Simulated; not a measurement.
# CeRu2 (element-swapped structure): how the settings move a single-point run

How sensitive is a single-point run of CeRu2 (element-swapped structure) to its settings? A reference run comes first, then four runs with altered input.

Method: reference: DFT r2SCAN+U, plane waves, PAW, scalar-relativistic, no spin polarisation.

## (1) The system as given

Symmetry: Fd-3m, No. 227, cubic system. The conventional cell has a = 7.717 Å, b = 7.717 Å, c = 7.717 Å, α = 90.00°, β = 90.00°, γ = 90.00°. Ru (site symmetry -3m) has 6 Ru at 2.73 Å as nearest neighbours. Ce (site symmetry -43m) has 12 Ru at 3.20 Å and 4 Ce at 3.34 Å as nearest neighbours.

Structure file:

```xyz
6
Lattice="0.0000 3.8584 3.8584 3.8584 0.0000 3.8584 3.8584 3.8584 0.0000" Properties=species:S:1:pos:R:3 pbc="T T T"
Ru    4.8229    4.8229    4.8229
Ru    4.8229    2.8938    2.8938
Ru    2.8938    2.8938    4.8229
Ru    2.8938    4.8229    2.8938
Ce    0.0000    0.0000    0.0000
Ce    1.9292    1.9292    1.9292
```

## (2) Baseline

File input.yaml:

```yaml
crystal:
  lattice:
    - [0.0, 3.858357, 3.858357]
    - [3.858357, 0.0, 3.858357]
    - [3.858357, 3.858357, 0.0]
  atoms:
    - { symbol: Ru, position: [0.625, 0.625, 0.625] }
    - { symbol: Ru, position: [0.125, 0.625, 0.625] }
    - { symbol: Ru, position: [0.625, 0.625, 0.125] }
    - { symbol: Ru, position: [0.625, 0.125, 0.625] }
    - { symbol: Ce, position: [0.0, 0.0, 0.0] }
    - { symbol: Ce, position: [0.25, 0.25, 0.25] }
  symmetry: { tolerance: 0.0003 }
kpoints:
  mp_grid: { grid: [4, 4, 4], shift: [0, 0, 0] }
magnetization:
  spin_polarized: false
scf:
  occupations: { method: cold, width: 0.0385 }
hamiltonian:
  pseudopotentials: { kind: paw }
  xc: r2scan
  hubbard:
    projectors: all-electron-ortho-atomic
    sites:
      - { species: Ce, l: f, u_eff: 5.61 }
      - { species: Ru, l: d, u_eff: 0.59 }
basis:
  ecutwfc: 500
output:
  forces: true
  stress: true
  eigenvalues: true
  write_density: true
  write_potential: true
  elf: true
  volumetric_format: npy
```

Run with:

```console
> dft run input.yaml --threads 1 --pin off --max-ram 2560MiB --backend cpu --events-out ev --progress --plain --runs-dir out
```

The program printed, shortened:

```text
Warning: RAYON_NUM_THREADS=1 ignored (pool sized by the plan → 1); use --threads N
Ru: projections on atomic orbitals take those of the free atom [Ar 3d10] 4s2 4p6 4d7 5s1, of charge +0.00 (hamiltonian.pseudopotentials.projection_atoms); the dataset's partial waves leave at most 8.1e-6 of an orbital's norm unspanned inside its sphere
Ce: projections on atomic orbitals take those of the free atom [Kr 4d10] 4f1 5s2 5p6 5d1 6s2, of charge +0.00 (hamiltonian.pseudopotentials.projection_atoms); the dataset's partial waves leave at most 1.4e-5 of an orbital's norm unspanned inside its sphere
band count auto-derived: 63, from the close of a first SCF at 53 (N_el = 88.0; filled up to band 44; 53 by the electrons, moments and atoms)
[...]
Pseudopotentials: kind: paw
Pseudopotential: Ru, paw, valence charge 16, recommended cutoff 500 eV (meta_gga), Ru.paw
Pseudopotential: Ce, paw, valence charge 12, recommended cutoff 500 eV (meta_gga), Ce.paw
Functional definition: r2SCAN
[...]
Crystal: 6 atoms, lattice volume = 114.878 Å³
Basis set: ecut = 500 eV, 2891 PW (Γ), exchange–correlation on 160×160×160 points (64 copies of the dense FFT grid, shifted against one another)
Bands: 53, of which v1, the nominal top of the filled ones, is band 44 counted from 1 (43 counted from 0)
Symmetry: 48 space group operations
Space group: Fd-3m (ITA 227), of the structure as read, at distance tolerance 1.5e-3 Å
k-points: 8 of 64
[...]
E sigma→0 (E₀):  -36736.636431 eV
Entropy (-TS):   -0.001954 eV (-0.326 meV/atom)
Fermi energy:    18.349534 eV
[...]
--- Forces (eV/Å), atoms counted from 1 ---
  atom   1  Ru     0.00000000    -0.00000000    -0.00000000
  atom   2  Ru     0.00000000    -0.00000000     0.00000000
  atom   3  Ru     0.00000000    -0.00000000    -0.00000000
  atom   4  Ru     0.00000000     0.00000000    -0.00000000
  atom   5  Ce    -0.00000000     0.00000000     0.00000000
  atom   6  Ce     0.00000000     0.00000000     0.00000000
[...]
--- Band table (eV; the first three rows and the last of 8) ---
[...]
SCF iter   2: F=-36736.637082 eV  HF=-36736.637082 eV  |F-HF|=7.75e-8  |Δ(HF+E_count)|=   1.36e-7  S|Δr|=    0.00e0  Δρ=5.73e-6  dr2=8.06e-8  dr2_τ=2.03e-9  ethr=2.15e-11  ⟨swp⟩=11.6  Hψ=3843  notcnv=0
[...]
SCF converged after 19 iterations (17 of them on 53 bands)
Stability not checked: this state was not tested for a lower state beside it, because cold or Methfessel-Paxton smearing, or corrected tetrahedra, fill the levels in a way that the test cannot read (fill_not_monotonic; see scf.lower_state_search)
Free energy (F): -36736.637082 eV
[...]
E sigma→0 (E₀):  -36736.636431 eV
Entropy (-TS):   -0.001954 eV (-0.326 meV/atom)
Fermi energy:    18.349533 eV
[...]
--- Forces (eV/Å), atoms counted from 1 ---
  atom   1  Ru     0.00000000    -0.00000000     0.00000000
  atom   2  Ru     0.00000000    -0.00000000     0.00000000
[...]
--- Stress (GPa, compression-positive) ---
      -11.158390       0.000000       0.000000
       -0.000000     -11.158390      -0.000000
       -0.000000       0.000000     -11.158390
  P = ⅓ Tr σ = -11.1584 GPa (-111.584 kbar)
--- Band table (eV; the first three rows and the last of 8) ---
[...]
Occupation matrices written to <dir>
```

Wall time 18 s (1 thread of AMD EPYC 9R14 (Zen 4), shared host); peak memory 0.8 GiB.

## (3) Changed: occupations.method gaussian, occupations.width 0.005

Edit input.yaml of step 2 so:

```diff
@@ -18,3 +18,3 @@
 scf:
-  occupations: { method: cold, width: 0.0385 }
+  occupations: { method: gaussian, width: 0.005 }
 hamiltonian:
@@ -33,5 +33 @@
   eigenvalues: true
-  write_density: true
-  write_potential: true
-  elf: true
-  volumetric_format: npy
```

Run with:

```console
> dft run input.yaml --threads 1 --pin off --max-ram 2560MiB --backend cpu --events-out ev --progress --plain --runs-dir out
```

The program printed, shortened:

```text
Warning: RAYON_NUM_THREADS=1 ignored (pool sized by the plan → 1); use --threads N
Ru: projections on atomic orbitals take those of the free atom [Ar 3d10] 4s2 4p6 4d7 5s1, of charge +0.00 (hamiltonian.pseudopotentials.projection_atoms); the dataset's partial waves leave at most 8.1e-6 of an orbital's norm unspanned inside its sphere
Ce: projections on atomic orbitals take those of the free atom [Kr 4d10] 4f1 5s2 5p6 5d1 6s2, of charge +0.00 (hamiltonian.pseudopotentials.projection_atoms); the dataset's partial waves leave at most 1.4e-5 of an orbital's norm unspanned inside its sphere
band count auto-derived: 63, from the close of a first SCF at 53 (N_el = 88.0; filled up to band 44; 53 by the electrons, moments and atoms)
[...]
[... 2 set-up lines as earlier in the session ...]
[...]
  atom   5  Ce    -0.00000000     0.00000000     0.00000000
  atom   6  Ce     0.00000000     0.00000000     0.00000000
[...]
--- Band table (eV; the first three rows and the last of 8) ---
[...]
SCF iter   2: F=-36736.636089 eV  HF=-36736.636089 eV  |F-HF|=1.91e-8  |Δ(HF+E_count)|=   5.05e-7  Δρ=3.32e-6  dr2=1.99e-8  dr2_τ=1.40e-9  ethr=2.31e-11  ⟨swp⟩=6.2  Hψ=2119  notcnv=0
[...]
SCF converged after 18 iterations (16 of them on 53 bands)
Free energy (F): -36736.636089 eV
[...]
E sigma→0 (E₀):  -36736.635808 eV
Entropy (-TS):   -0.000562 eV (-0.094 meV/atom)
Fermi energy:    18.335998 eV
[...]
--- Forces (eV/Å), atoms counted from 1 ---
  atom   1  Ru     0.00000000    -0.00000000     0.00000000
  atom   2  Ru     0.00000000    -0.00000000     0.00000000
[...]
--- Stress (GPa, compression-positive) ---
      -11.175050      -0.000000      -0.000000
        0.000000     -11.175050      -0.000000
        0.000000       0.000000     -11.175050
  P = ⅓ Tr σ = -11.1751 GPa (-111.751 kbar)
--- Band table (eV; the first three rows and the last of 8) ---
[...]
Occupation matrices written to <dir>
```

Run time: 16 s. Hardware: 1 thread of AMD EPYC 9R14 (Zen 4), shared host; peak memory 0.8 GiB.

Changing the smearing leaves the energy as it was (+0.1 meV/atom).

## (4) Variant: ecutwfc 29.4 Ry

Edit input.yaml of step 2 so:

```diff
@@ -28,3 +28,3 @@
 basis:
-  ecutwfc: 500
+  ecutwfc: "29.4 Ry"
 output:
@@ -33,5 +33 @@
   eigenvalues: true
-  write_density: true
-  write_potential: true
-  elf: true
-  volumetric_format: npy
```

Run with:

```console
> dft run input.yaml --threads 1 --pin off --max-ram 2560MiB --backend cpu --events-out ev --progress --plain --runs-dir out
```

The program printed, shortened:

```text
Warning: basis.ecutwfc = 400.00737781602356 eV is below the records' recommended 500 eV, and the density's cutoff is lower with it unless basis.ecutrho_ratio is high enough to keep the records' density cutoff: compare with a run at a higher cutoff
Warning: RAYON_NUM_THREADS=1 ignored (pool sized by the plan → 1); use --threads N
Ru: projections on atomic orbitals take those of the free atom [Ar 3d10] 4s2 4p6 4d7 5s1, of charge +0.00 (hamiltonian.pseudopotentials.projection_atoms); the dataset's partial waves leave at most 8.1e-6 of an orbital's norm unspanned inside its sphere
Ce: projections on atomic orbitals take those of the free atom [Kr 4d10] 4f1 5s2 5p6 5d1 6s2, of charge +0.00 (hamiltonian.pseudopotentials.projection_atoms); the dataset's partial waves leave at most 1.4e-5 of an orbital's norm unspanned inside its sphere
band count auto-derived: 63, from the close of a first SCF at 53 (N_el = 88.0; filled up to band 44; 53 by the electrons, moments and atoms)
[...]
[... 1 set-up line as earlier in the session ...]
[...]
--- Band table (eV; the first three rows and the last of 8) ---
[...]
SCF iter   2: F=-36736.613282 eV  HF=-36736.613282 eV  |F-HF|=3.16e-8  |Δ(HF+E_count)|=   2.29e-8  S|Δr|=    0.00e0  Δρ=5.84e-6  dr2=4.22e-8  dr2_τ=8.78e-10  ethr=1.38e-11  ⟨swp⟩=7.5  Hψ=2345  notcnv=0
[...]
SCF converged after 17 iterations (15 of them on 53 bands)
Stability not checked: this state was not tested for a lower state beside it, because cold or Methfessel-Paxton smearing, or corrected tetrahedra, fill the levels in a way that the test cannot read (fill_not_monotonic; see scf.lower_state_search)
Free energy (F): -36736.613282 eV
[...]
E sigma→0 (E₀):  -36736.612638 eV
Entropy (-TS):   -0.001932 eV (-0.322 meV/atom)
Fermi energy:    18.350142 eV
[...]
--- Forces (eV/Å), atoms counted from 1 ---
  atom   1  Ru     0.00000000    -0.00000000     0.00000000
  atom   2  Ru     0.00000000    -0.00000000    -0.00000000
[...]
--- Stress (GPa, compression-positive) ---
      -11.148797       0.000000      -0.000000
       -0.000000     -11.148797       0.000000
       -0.000000      -0.000000     -11.148797
  P = ⅓ Tr σ = -11.1488 GPa (-111.488 kbar)
--- Band table (eV; the first three rows and the last of 8) ---
[...]
Occupation matrices written to <dir>
```

It took 13 s on 1 thread of AMD EPYC 9R14 (Zen 4), shared host; peak memory 0.67 GiB.

Changing the cutoff moves the energy by +4.0 meV/atom. The lower cutoff gives the higher energy: the smaller basis describes the state less well. The log warns that the cutoff is under what these potentials recommend, so the shift is basis error.

## (5) Variant: xc pbesol, ecutwfc 25.7 Ry

Edit input.yaml of step 2 so:

```diff
@@ -21,3 +21,3 @@
   pseudopotentials: { kind: paw }
-  xc: r2scan
+  xc: pbesol
   hubbard:
@@ -28,3 +28,3 @@
 basis:
-  ecutwfc: 500
+  ecutwfc: "25.7 Ry"
 output:
@@ -33,5 +33 @@
   eigenvalues: true
-  write_density: true
-  write_potential: true
-  elf: true
-  volumetric_format: npy
```

Run with:

```console
> dft run input.yaml --threads 1 --pin off --max-ram 2560MiB --backend cpu --events-out ev --progress --plain --runs-dir out
```

The program printed, shortened:

```text
Warning: basis.ecutwfc = 349.6663132609458 eV is below the records' recommended 420 eV, and the density's cutoff is lower with it unless basis.ecutrho_ratio is high enough to keep the records' density cutoff: compare with a run at a higher cutoff
Warning: RAYON_NUM_THREADS=1 ignored (pool sized by the plan → 1); use --threads N
Ru: projections on atomic orbitals take those of the free atom [Ar 3d10] 4s2 4p6 4d7 5s1, of charge +0.00 (hamiltonian.pseudopotentials.projection_atoms); the dataset's partial waves leave at most 8.1e-6 of an orbital's norm unspanned inside its sphere
Ce: projections on atomic orbitals take those of the free atom [Kr 4d10] 4f1 5s2 5p6 5d1 6s2, of charge +0.00 (hamiltonian.pseudopotentials.projection_atoms); the dataset's partial waves leave at most 1.4e-5 of an orbital's norm unspanned inside its sphere
band count auto-derived: 63, from the close of a first SCF at 53 (N_el = 88.0; filled up to band 44; 53 by the electrons, moments and atoms)
[...]
[... 1 set-up line as earlier in the session ...]
[...]
--- Band table (eV; the first three rows and the last of 8) ---
[...]
SCF iter   3: F=-36229.232027 eV  HF=-36229.232027 eV  |F-HF|=2.39e-9  |Δ(HF+E_count)|=   3.40e-8  S|Δr|=    0.00e0  Δρ=1.26e-6  dr2=2.67e-9  ethr=1.05e-10  ⟨swp⟩=2.1  Hψ=1476  notcnv=0
[...]
SCF converged after 17 iterations (14 of them on 53 bands)
Stability not checked: this state was not tested for a lower state beside it, because cold or Methfessel-Paxton smearing, or corrected tetrahedra, fill the levels in a way that the test cannot read (fill_not_monotonic; see scf.lower_state_search)
Free energy (F): -36229.232027 eV
[...]
E sigma→0 (E₀):  -36229.230732 eV
Entropy (-TS):   -0.003885 eV (-0.647 meV/atom)
Fermi energy:    18.188878 eV
[...]
--- Forces (eV/Å), atoms counted from 1 ---
  atom   1  Ru     0.00000000     0.00000000    -0.00000000
  atom   2  Ru     0.00000000    -0.00000000    -0.00000000
[...]
--- Stress (GPa, compression-positive) ---
      -14.574920       0.000000       0.000000
        0.000000     -14.574920      -0.000000
        0.000000       0.000000     -14.574920
  P = ⅓ Tr σ = -14.5749 GPa (-145.749 kbar)
--- Band table (eV; the first three rows and the last of 8) ---
[...]
Occupation matrices written to <dir>
```

Run time: 7.9 s. Hardware: 1 thread of AMD EPYC 9R14 (Zen 4), shared host; peak memory 0.46 GiB.

After a change of functional the difference of the totals has no physical meaning; the pressure goes from -11.2 to -14.6 GPa. The cutoff changed too. The cutoff is under what these potentials recommend, as the log warns, so basis error is mixed in.

## (6) A further run, with the input changed

Edit input.yaml of step 2 so:

```diff
@@ -6,3 +6,3 @@
   atoms:
-    - { symbol: Ru, position: [0.625, 0.625, 0.625] }
+    - { symbol: Xx, position: [0.625, 0.625, 0.625] }
     - { symbol: Ru, position: [0.125, 0.625, 0.625] }
@@ -19,2 +19,3 @@
   occupations: { method: cold, width: 0.0385 }
+  max_iter: 60
 hamiltonian:
@@ -33,5 +34 @@
   eigenvalues: true
-  write_density: true
-  write_potential: true
-  elf: true
-  volumetric_format: npy
```

Run with:

```console
> dft run input.yaml --threads 1 --pin off --max-ram 2560MiB --backend cpu --events-out ev --progress --plain --runs-dir out
```

The program printed:

```text
Error: YAML parse error: error: line 7 column 17: `Xx` is not an element symbol (H … Og, case-exact)
 --> <input>:7:17
  |
5 |     - [3.858357, 3.858357, 0.0]
6 |   atoms:
7 |     - { symbol: Xx, position: [0.625, 0.625, 0.625] }
  |                 ^ `Xx` is not an element symbol (H … Og, case-exact)
8 |     - { symbol: Ru, position: [0.125, 0.625, 0.625] }
9 |     - { symbol: Ru, position: [0.625, 0.625, 0.125] }
  |
```

It took 0.02 s on 1 thread of AMD EPYC 9R14 (Zen 4), shared host; peak memory 0.09 GiB.

## (7) Reading the log

The run ended at the input check. It says: «line 7 column 17: `Xx` is not an element symbol (H … Og, case-exact)»

One of the atoms is labelled with something that isn't a chemical symbol in the accepted spelling.

Remedy: mend the symbol.

## (8) All runs together

| run | ending | energy change | pressure (GPa) | gap (eV) | force (eV/Å) | cycles | time |
| --- | --- | --- | --- | --- | --- | --- | --- |
| reference | converged | 0 | -11.2 | 0.00 | 0.00 | 19 | 18 s |
| 1: occupations.method gaussian, occupations.width 0.005 | converged | +0.1 meV/atom (σ→0) | -11.2 | 0.00 | 0.00 | 18 | 16 s |
| 2: ecutwfc 29.4 Ry | converged | +4.0 meV/atom | -11.1 | 0.00 | 0.00 | 17 | 13 s |
| 3: xc pbesol, ecutwfc 25.7 Ry | converged | not comparable | -14.6 | 0.00 | 0.00 | 17 | 7.9 s |
| 4: structure | refused | - | - | - | - | - | 0.02 s |

Times don't compare one to one where runs were asked for different outputs or read a saved state (see the inputs); cycles may leave out searches for a lower state.

Residual by cycle in the longest SCF loop of each run; runs are numbered as in the table. The quantity is the density residual dr2, in eV.

| cycle | reference | run 1 | run 2 | run 3 |
| --- | --- | --- | --- | --- |
| 1 | 56.8 | 57.2 | 56.8 | 76.3 |
| 2 | 9.85 | 15.2 | 9.95 | 19.4 |
| 4 | 1.2 | 0.838 | 1.14 | 0.528 |
| 5 | 25.7 | 48.1 | 26.4 | 3.66 |
| 7 | 1.29 | 1.84 | 1.32 | 1.12 |
| 8 | 0.537 | 0.858 | 0.546 | 0.174 |
| 10 | 0.0193 | 0.0475 | 0.0201 | 0.00449 |
| 11 | 9.2e-5 | 0.00374 | 8.2e-4 | 1.3e-4 |
| 13 | 3.7e-4 | 1.9e-4 | 8.7e-7 | 3.4e-7 |
| 14 | 1.0e-4 | 1.4e-5 | 6.6e-7 | 6.9e-8 |
| 16 | 1.1e-7 | 2.2e-8 | - | - |
| 17 | 1.4e-8 | - | - | - |

**Reading.** Runs 2 and 3 ran under the cutoff that the potentials recommend, as the log warns, so basis error is mixed into their values. Of the variants the dearest is «occupations.method gaussian, occupations.width 0.005» (16 s), the cheapest «xc pbesol, ecutwfc 25.7 Ry» (7.9 s), on a shared host. The reference leaves spin out although Ce and Ru can carry a moment, so its state need not be the lowest. 1 of the 4 altered inputs did not end normally.

The reference has limits of its own: its mesh is coarse for a cell with so small a gap or none; the structure is made up and not relaxed.
